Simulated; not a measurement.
A generator proposed this cell of W₃C.

```cif
data_structure
_symmetry_space_group_name_H-M 'Pm-3m'
_symmetry_Int_Tables_number 221
_cell_length_a 4.0954
_cell_length_b 4.0954
_cell_length_c 4.0954
_cell_angle_alpha 90.000
_cell_angle_beta 90.000
_cell_angle_gamma 90.000
_cell_volume 68.69
loop_
_atom_site_label
_atom_site_type_symbol
_atom_site_symmetry_multiplicity
_atom_site_Wyckoff_symbol
_atom_site_fract_x
_atom_site_fract_y
_atom_site_fract_z
_atom_site_occupancy
W1 W 3 c 0.00000 0.50000 0.50000 1
C1 C 1 a 0.00000 0.00000 0.00000 1
```

The calculation used DFT PBE, scalar-relativistic, plane waves, PAW. Plane waves to 420 eV, a k mesh through Γ of 4×4×4 on the computed 4-atom cell and Gaussian smearing (0.10 eV); no spin polarisation.

The zero of energy is the elements' standard structures at the same level; no fitted shifts are applied.

Q: What does a single point on this coarse mesh give?

A: The pressure is -33.7 GPa (it wants to contract), the largest force is 0.00 eV/Å (symmetry fixes the atoms), and the energy is +1.83 eV/atom against the elements. The shortest distance is 2.90 Å.

Q: How much does it gain on relaxing, and where does it end?

A: Relaxing gains about 0.37 eV/atom (the start's value is from the coarse mesh, so the gain is rough) in 10 ionic steps and ends at +1.46 eV/atom on the finer mesh. The symmetry stays Pm-3m (No. 221). The end has the Cu3Au (L1_2) type. The volume per atom shrinks by 18.4 %, from 17.2 to 14.0 Å³. The shortest distance goes from 2.90 Å (W–C and W–W) to 2.71 Å (W–C and W–W). Conventional cell: a = 3.826 Å. W has 4 C at 2.71 Å and 8 W at 2.71 Å; C is surrounded by 12 W at 2.71 Å.

The last run used a 12×12×12 mesh for its 4-atom cell and Gaussian smearing of 0.10 eV. Spin–orbit coupling, which can matter for W, is left out. The reference form of C is held partly by dispersion forces, which this level lacks. The relaxation can't lower the symmetry of the start. Symmetry constrained the relaxation, so the result can be a saddle point. Another cell of W3C relaxed alike, in Pm-3m, lies 0.32 eV/atom lower, so this cell isn't the stable form at this level.

Wall-clock times with 4 atoms in the input, where recorded: PBE single point, 2.5 s; PBE cell relaxation (3 runs), 14 to 80 s each. They ran on one thread of Intel Xeon at 2.5 GHz (Skylake/Cascade Lake). Launch command: `dft run input.yaml --threads 1 --pin off --max-ram 2560MiB --backend cpu --events-out ev --progress --plain --runs-dir out`. The times give a sense of scale, and aren't a controlled comparison. The hosts were shared, and the program was a development build.
